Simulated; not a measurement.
An input (plane waves, PAW) for NaGdSe2 (NaFeO2-type structure) that has something wrong with it:

```yaml
crystal:
  lattice:
    - [2.096637289081, 1.210494103227, 7.006483493303]
    - [-2.096637289081, 1.210494103227, 7.006483493303]
    - [0.0, -2.420988206505, 7.006483493294]
  atoms:
    - { symbol: Na, position: [0.5, 0.5, 0.5] }
    - { symbol: Gd, position: [0.0, 0.0, 0.0], spin: 7.0 }
    - { symbol: Se, position: [0.2561390924, 0.2561390924, 0.2561390924] }
    - { symbol: Se, position: [0.7438609076, 0.7438609076, 0.7438609076] }
basis:
  ecutwfc: 420
  ecutrho_ratio: 4
kpoints:
  mp_grid: { grid: [6, 6, 6] }
hamiltonian:
  xc: pbe
  hubbard: { sites: [{ species: Se, l: g, u_eff: 4.0 }] }
scf:
  occupations: { method: gaussian, width: 0.05 }
  max_iter: 100
output:
  forces: true
  stress: true
magnetization:
  spin_polarized: true
```

Launched as:
```sh
dft run input.yaml --threads 2 --pin off --max-ram 2662MiB --backend cpu --events-out ev --progress --plain --runs-dir out
```

Task: What is wrong with it?

Result: A U on a shell that isn't there. Against the sound input: hamiltonian.hubbard: {"sites": [{"species": "Gd", "l": "f", "u_eff": 6.0}]} → {"sites": [{"species": "Se", "l": "g", "u_eff": 4.0}]} (the cap on iterations is only a precaution).

What the program printed:

```
Error: YAML parse error: error: line 18 column 12: hamiltonian.hubbard: unknown variant `g`, expected one of `s`, `p`, `d`, `f`
  --> <input>:18:12
   |
```

The input was refused before any iteration. Cost: 0.02 s on 2 threads of Arm Neoverse V2, with other jobs on the host, peak memory 0.021 GiB. The run before the change (PBE+U (U_eff = 6 eV on Gd 4f), 420 eV, 6×6×6 mesh) gave:

```tsv
run	P (GPa)	gap on the mesh (eV)	cell moment (μB)	largest force component (eV/Å)
sound	0.0	1.58	7.00	0.009
```

The two runs also differ in their start: the sound one had the moments 0.00, 7.71, 0.00, 0.00 μB typed, and went on from the state of an earlier run.

The structure was built from a prototype; whether the compound forms in it isn't claimed.

Of that run: The run wasn't fully tested for a lower electronic state.
